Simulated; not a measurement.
Level of theory: DFT PBE, scalar-relativistic, plane waves, PAW. Settings: cutoff 420 eV, Γ-centred meshes spaced at most about 0.3 Å⁻¹, and about 0.25 Å⁻¹ or finer for metals (2π included), Gaussian smearing. No spin polarisation in the final relaxations.

Temperature and zero-point effects are left out. All come from trial cells, and lower structures may exist.

Question: Which of these relaxed structures of Al₅Cl is the lowest in energy?
A.

Space group P4/mmm (No. 123). a = 3.007 Å, b = 3.007 Å, c = 11.743 Å, α = 90.00°, β = 90.00°, γ = 90.00°
```tsv
atom	site	symmetry	x	y	z
Al	2h	4mm	0.5000	0.5000	0.3372
Al	2g	4mm	0.0000	0.0000	0.1784
Al	1b	4/mmm	0.0000	0.0000	0.5000
Cl	1c	4/mmm	0.5000	0.5000	0.0000
```

B.

Space group P6/mmm (No. 191). a = 5.526 Å, b = 5.526 Å, c = 4.578 Å, α = 90.00°, β = 90.00°, γ = 120.00°
```tsv
atom	site	symmetry	x	y	z
Al	2c	-6m2	0.6667	0.3333	0.0000
Al	3g	mmm	0.5000	0.0000	0.5000
Cl	1a	6/mmm	0.0000	0.0000	0.0000
```

C.

Space group P-62m (No. 189). a = 5.036 Å, b = 5.036 Å, c = 4.929 Å, α = 90.00°, β = 90.00°, γ = 120.00°
```tsv
atom	site	symmetry	x	y	z
Al	2c	-6..	0.3333	0.6667	0.0000
Al	3g	m2m	0.0000	0.6500	0.5000
Cl	1a	-62m	0.0000	0.0000	0.0000
```

D.

Space group F-43m (No. 216). a = 7.755 Å, b = 7.755 Å, c = 7.755 Å, α = 90.00°, β = 90.00°, γ = 90.00°
```
atom  site  symmetry       x       y       z
  Al   16e       .3m  0.1249  0.3751  0.1249
  Al    4d      -43m  0.2500  0.2500  0.7500
  Cl    4a      -43m  0.0000  0.0000  0.0000
```

Answer: A. It has space group P4/mmm (No. 123); the next, C, with space group P-62m (No. 189), lies 73 meV/atom higher. Counting Al atoms around Cl (those within 1.25 times the shortest such distance or 1.15 times the sum of covalent radii, 1.27 where that leaves under three; the shortest distance is added where it exceeds 1.18 times the sum of covalent radii), the lowest has Cl 8 from 3.0 Å and the next has Cl 12 from 2.9 Å.

Cells relaxed within their symmetry can be saddle points. Some types were kept out of the candidates beforehand, so the set may lack a known form.

Cost: 4 of the runs behind this (PBE cell relaxation; inputs of 6 atoms) took 33 s to 4.3 min of wall time each, on one thread of Intel Xeon at 2.5 GHz (Skylake/Cascade Lake). Launch command: `dft run input.yaml --threads 1 --pin off --max-ram 2560MiB --backend cpu --events-out ev --progress --plain --runs-dir out`. The hosts were shared, so the times are rough. The program was a development build.
